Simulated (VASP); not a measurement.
Crystal: AlP.

```xyz
4
Lattice="3.8700 0.0000 0.0000 0.0000 5.4730 0.0000 0.0000 0.0000 3.9413" Properties=species:S:1:pos:R:3 pbc="T T T"
Al    3.8700    0.0000    0.0000
Al    1.9350    2.7365    1.9707
P     0.0000    1.3682    1.9707
P     1.9350    4.1047    3.9413
```

The cell was built by a generator and isn't the measured one.

Program: VASP 6.6.1. Alike in all runs: task band structure; potentials or basis VASP PAW PBE potentials, release 64 (Al, P); no spin polarisation; cell as given; cutoff (eV) 520; smearing gaussian 0.02 eV.

Q: Order these runs on this cell by their band gap on the k mesh, lowest first.
A. level PBE; k mesh 6 × 5 × 6; further INCAR settings ALGO = Fast; EDIFF = 1e-07
B. level HSE06; k mesh 5 × 4 × 5; further INCAR settings ALGO = Normal; EDIFF = 1e-07; grid for exact exchange (PRECFOCK) Normal; screening parameter 0.2 1/A
C. level PBE0; k mesh 5 × 4 × 5; further INCAR settings ALGO = Normal; EDIFF = 1e-07; grid for exact exchange (PRECFOCK) Normal; exchange at q = 0 truncated

A: A (1.56 eV), B (2.26 eV), C (2.92 eV).

Wall time of the runs with 4 atoms in the input: PBE band structure, 15 s; HSE06 band structure, 12 min; PBE0 band structure, 14 min. They ran on 4 MPI ranks of Intel Xeon 6975P-C (Granite Rapids). The times give a sense of scale, and aren't a controlled comparison. The hosts were shared, so the times are rough.
